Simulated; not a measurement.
## Kick test of a cell of LiF

The cell was reached from a generator's guess, though it ends in a space group that the Crystallography Open Database lists for this formula.

Computed with DFT PBE, scalar-relativistic, plane waves, PAW. Settings: cutoff 420 eV, Γ-centred mesh 10×10×10 on the computed 2-atom cell, Gaussian smearing of 0.02 eV; no spin polarisation.

The cell below (2 atoms, space group Fm-3m (No. 225)) is relaxed within its symmetry.

```
Li F
1.0
     0.00000    2.03379    2.03379
     2.03379    0.00000    2.03379
     2.03379    2.03379    0.00000
Li F
1 1
Direct
  0.00000 0.00000 0.00000
  0.50000 0.50000 0.50000
```

For the test a repeat of it with 8 atoms (edges 2.88, 4.98, 4.98 Å) was strained at random (σ = 1.5 % a component), the atoms were moved at random (σ = 0.05 Å), and all was relaxed again on a coarse 4×4×4 mesh (in the run’s order of axes) with 0.10 eV smearing, with no symmetry imposed.

Problem. What happens?

Solution. It returns, within 1 meV/atom of the unmoved cell on that mesh and with the same symmetry when read at 0.1 Å. So it is stable against the distortions that fit this cell and that this random move excites. Modes that don't fit the cell aren't tested.

Wall-clock times, where recorded: PBE single point (8 atoms), 2 s; PBE cell relaxation (2 runs, 2 to 8 atoms), 1.6 to 44 s each. They ran on one thread of Arm Neoverse V1. The times give a sense of scale, and aren't a controlled comparison. The hosts were shared with other jobs. The program was a development build.
